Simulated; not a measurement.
The calculation used DFT PBE, scalar-relativistic, plane waves, PAW. Settings: cutoff 420 eV, Γ-centred meshes spaced at most about 0.3 Å⁻¹, and about 0.25 Å⁻¹ or finer for metals (2π included), Gaussian smearing. No spin polarisation.

Temperature and zero-point effects are left out.

Compare these two cells of Ga2TeAs2, each relaxed at this level.

A.

```
CELL_PARAMETERS angstrom
4.93025 0.00000 0.00000
-2.46513 4.26972 0.00000
0.00000 0.00000 5.60210
ATOMIC_POSITIONS crystal
Ga 0.33333 0.66667 0.58750
Ga 0.66667 0.33333 0.58750
Te 0.00000 0.00000 0.44951
As 0.33333 0.66667 0.05136
As 0.66667 0.33333 0.05136
```

B.

```
CELL_PARAMETERS angstrom
1.72540 -9.07666 0.00000
1.72540 9.07666 0.00000
0.00000 0.00000 3.89847
ATOMIC_POSITIONS crystal
Ga 0.39165 0.60835 0.50000
Ga 0.60835 0.39165 0.50000
Te 0.00000 0.00000 0.00000
As 0.79709 0.20291 0.00000
As 0.20291 0.79709 0.00000
```

Question: Which is lower in energy, and by how much?

Answer: B is lower, by 46 meV/atom. A has space group P6mm (No. 183), 23.6 Å³/atom and no gap on its mesh; B has space group Cmmm (No. 65), 24.4 Å³/atom and no gap. Counting As or Te atoms around Ga (for each partner element, those within 1.25 times its shortest distance or 1.15 times the sum of covalent radii, where it is the nearest in units of that sum or under 1.3; the shortest distance is added where it exceeds 1.18 times the sum of covalent radii), A has Ga 5 and B has Ga 8 from 3.1 Å. B holds As–As chains (shortest 2.43 Å); in A the shortest As–As distance is 2.85 Å, near bonding range too. The lower one is the more open, so pressure narrows the difference. Even the lower one lies +0.09 eV/atom against the reference forms of the elements (uncorrected), so neither is stable at this level. Both come from invented guesses.

Spin–orbit coupling, which can matter for Te, is left out. Cells relaxed within their symmetry can be saddle points.
